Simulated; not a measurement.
Single point with PBE, no spin polarisation. Cutoff 420 eV, PAW datasets, 6×6×5 Γ-centred k mesh, fermi-dirac filling (width 0.0229 eV).

Computed maps in the lattice plane spanned by a (left to right, 5.47 Å, 17 points from zero) and b (bottom to top, 5.47 Å, 17 points from zero), 119° apart, at height 0.420 along c. The fields are smooth PAW ones with compensation charges, not the true ones near nuclei.

Valence density. Digits on a logarithmic scale: 0 up to 0.03 e/Å³, each further digit a factor of 1.6, 9 from 1.3 e/Å³ up:
```
13457776689864200
24567655566531000
46787643333210002
79998632110000014
99998520000000136
99996410000000258
99975200000000369
99753221100001368
77644443210001356
77655665310002356
77678986420123457
77799996422456667
66899985435688777
56899975457999865
46788766679999754
34666777799999643
23456777799997421
```

ELF. Ten even steps from '0' (0.00) to '9' (0.86):
```
00112221589985100
01222211478741000
36876310134200001
89999510000000015
97599510000000048
83698400000000279
87995000000000489
99741002100000378
53211356510000145
22115898620000011
22269999500011112
22499998300455322
23898995115899622
16999961149999721
26898421279659821
25663222397379610
12212222598898300
```

Problem. The cell is Ga₂O₃. Which atoms lie within 0.2 Å of this plane, and where (fractions of a and b)?

Solution. O at (0.66, 0.08), O at (0.08, 0.66). The whole cell:
```
CELL_PARAMETERS angstrom
2.78120 4.70447 0.00000
2.78120 -4.70447 0.00000
0.00000 0.00000 -4.97879
ATOMIC_POSITIONS crystal
O 0.24750 0.24750 0.50000
O 0.75250 0.75250 0.00000
O 0.66090 0.07870 0.41980
O 0.33910 0.92130 0.91980
O 0.92130 0.33910 0.91980
O 0.07870 0.66090 0.41980
Ga 0.32520 0.99600 0.56650
Ga 0.67480 0.00400 0.06650
Ga 0.00400 0.67480 0.06650
Ga 0.99600 0.32520 0.56650
```

Origin: a known structure type with other elements, at an estimated volume, so it need not be a known compound. Caveats: atoms or cell far from equilibrium.

The run behind this (10 atoms in its input) took 3.2 min (wall time) on one thread (processor not recorded). The program was a development build.
